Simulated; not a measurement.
**Is this TiW2C3 stable against decomposition?**

Computed with an electronic-structure code, DFT PBE, scalar-relativistic, plane waves, PAW. Settings: cutoff 420 eV, Γ-centred meshes spaced at most about 0.3 Å⁻¹, and about 0.25 Å⁻¹ or finer for metals (2π included), Gaussian smearing. No spin polarisation.

Formation energies are uncorrected and refer to the elements' standard structures at the same level.

Temperature and zero-point effects are left out. Spin–orbit coupling, which can matter for W, is left out. The reference form of C is held partly by dispersion forces, which this level lacks.

The competitors are the elements and 8 reference phases of this chemical system (from databases or known types: Ti2C, Ti3C2, Ti8C5, TiC, TiW, TiWC2, W2C, WC), relaxed at the same level; other known phases may be missing.

The candidate was reached from: Ti and W ordered on rock salt sites.

```cif
data_structure
_symmetry_space_group_name_H-M 'I4/mmm'
_symmetry_Int_Tables_number 139
_cell_length_a 3.0873
_cell_length_b 3.0873
_cell_length_c 13.0539
_cell_angle_alpha 90.000
_cell_angle_beta 90.000
_cell_angle_gamma 90.000
_cell_volume 124.42
loop_
_atom_site_label
_atom_site_type_symbol
_atom_site_symmetry_multiplicity
_atom_site_Wyckoff_symbol
_atom_site_fract_x
_atom_site_fract_y
_atom_site_fract_z
_atom_site_occupancy
Ti1 Ti 2 b 0.50000 0.50000 0.00000 1
W1 W 4 e 0.50000 0.50000 0.34200 1
C1 C 2 a 0.00000 0.00000 0.00000 1
C2 C 4 e 0.50000 0.50000 0.16753 1
```

The lowest competing mixture at this composition:

```json
{"phase": "TiC", "space group": "Fm-3m (No. 225)", "source": "textbook type", "share of atoms": "0.3333", "ΔE_f (eV/atom)": "-0.831"}
{"phase": "WC", "space group": "P-6m2 (No. 187)", "source": "Materials Project", "share of atoms": "0.6667", "ΔE_f (eV/atom)": "-0.145"}
```

Q: What are the hull's energy here, the candidate's formation energy and its margin?

A: The hull lies at -0.374 eV/atom, the weighted sum of the last column. The candidate has -0.193 eV/atom, which is 181 meV/atom above it (180 meV/atom from unrounded values). The candidate matches no cell in the subsets of the Crystallography Open Database and the Materials Project at hand. It is metastable at best. Whether it is a true minimum wasn't tested by phonons.
